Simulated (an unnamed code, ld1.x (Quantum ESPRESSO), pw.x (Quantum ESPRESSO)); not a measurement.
From atom to crystal: ultrasoft potential for Au

* Element: gold (Au)
* Generator: ld1.x (Quantum ESPRESSO) 7.5
* Type: ultrasoft
* Functional: PBE
* Relativity: scalar-relativistic
* Frozen core: [Xe] 4f14
* Valence charge: 11
* Reference configuration: 5d9.5 6s0 6p0 (charge +1.5)
* Partial waves: 6s (bound, empty): rcut 1.65, rcutus 2.25 bohr; 6s channel at -0.6 Ry: rcut 1.65, rcutus 2.25 bohr; 6p (bound, empty): rcut 1.80, rcutus 2.20 bohr; 6p channel at -0.05 Ry: rcut 1.80, rcutus 2.20 bohr; 5d (bound): rcut 1.05, rcutus 1.35 bohr; 5d channel at 2.4 Ry: rcut 1.05, rcutus 1.35 bohr
* Local potential: all-electron potential smoothed inside 1.45 bohr (lloc = -1)
* Core correction: Bessel-smoothed model core inside 0.70 bohr
* Augmentation charge: built from norm-conserving waves at rcut, not smoothed further

Crystal test: sc Au in pw.x 7.5, no spin, 12³ k-points, Fermi–Dirac smearing 0.01 Ry, cutoffs 120/900 Ry. The lattice is a test structure that the element need not adopt, and mesh and smearing are coarse.

pw.x input:

```
&control
  calculation='scf', prefix='x', pseudo_dir='./', outdir='./tmp', tstress=.true., disk_io='low'
/
&system
  ibrav=0, nat=1, ntyp=1, ecutwfc=120, ecutrho=900, nbnd=13,
  occupations='smearing', smearing='fd', degauss=0.01
/
&electrons
  conv_thr=1e-09, mixing_beta=0.4, electron_maxstep=70
/
ATOMIC_SPECIES
Au 1.0 Au.UPF
CELL_PARAMETERS angstrom
  2.74982919 0.00000000 0.00000000
  0.00000000 2.74982919 0.00000000
  0.00000000 0.00000000 2.74982919
ATOMIC_POSITIONS crystal
Au 0.0000 0.0000 0.0000
K_POINTS automatic
12 12 12 0 0 0
```

```bash
pw.x < Au.scf.in > Au.scf.out
```

Task: How does the run end?

Result: It converges; the pressure is -64.10 GPa against -0.30 GPa from all-electron LAPW. This is a poor potential for the solid. The pseudo pressure rises with volume over part of the range, a mechanical instability. Note: ghost states, extra bound levels that the all-electron valence spectrum of the same l lacks: s at -174.4 eV, p at -44.9 eV. A true bound ghost makes a file unfit for plane-wave use. Atomic configuration tests: 1 of 7 tests not solved or not reliable. The log shows:

```
     kinetic-energy cutoff     =     120.0000  Ry
     charge density cutoff     =     900.0000  Ry
     scf convergence threshold =      1.0E-09
     Exchange-correlation= PBE
     number of k points=    84  Fermi-Dirac smearing, width (Ry)=  0.0100
     iteration #  1     ecut=   120.00 Ry     beta= 0.40
     total energy              =    -201.87361856 Ry
     estimated scf accuracy    <      72.91735072 Ry
     iteration #  2     ecut=   120.00 Ry     beta= 0.40
     total energy              =    -230.48656761 Ry
     estimated scf accuracy    <      10.74855352 Ry
     iteration #  3     ecut=   120.00 Ry     beta= 0.40
     total energy              =    -230.67185552 Ry
     estimated scf accuracy    <       1.37464783 Ry
     iteration #  4     ecut=   120.00 Ry     beta= 0.40
     total energy              =    -231.01697597 Ry
     estimated scf accuracy    <       0.07008020 Ry
     [... 4 iterations left out ...]
     iteration #  9     ecut=   120.00 Ry     beta= 0.40
     total energy              =    -231.03481546 Ry
     estimated scf accuracy    <       0.00000336 Ry
     iteration # 10     ecut=   120.00 Ry     beta= 0.40
     total energy              =    -231.03481631 Ry
     estimated scf accuracy    <          8.8E-09 Ry
     iteration # 11     ecut=   120.00 Ry     beta= 0.40
     total energy              =    -231.03481633 Ry
     estimated scf accuracy    <          1.4E-09 Ry
     iteration # 12     ecut=   120.00 Ry     beta= 0.40
     the Fermi energy is    11.3590 ev
!    total energy              =    -231.03481634 Ry
     estimated scf accuracy    <          8.2E-10 Ry
     smearing contrib. (-TS)   =      -0.01222286 Ry
     The total energy is F=E-TS. E is the sum of the following terms:
     one-electron contribution =      -9.92920440 Ry
     hartree contribution      =      18.41710337 Ry
     xc contribution           =    -173.44332950 Ry
     ewald contribution        =     -66.06716295 Ry
     convergence has been achieved in  12 iterations
          total   stress  (Ry/bohr**3)                   (kbar)     P=     -641.05
```

Run time: one of the runs behind this took 1.8 s on one thread of Arm Neoverse V2. The machine was shared with other jobs, which can slow a run.
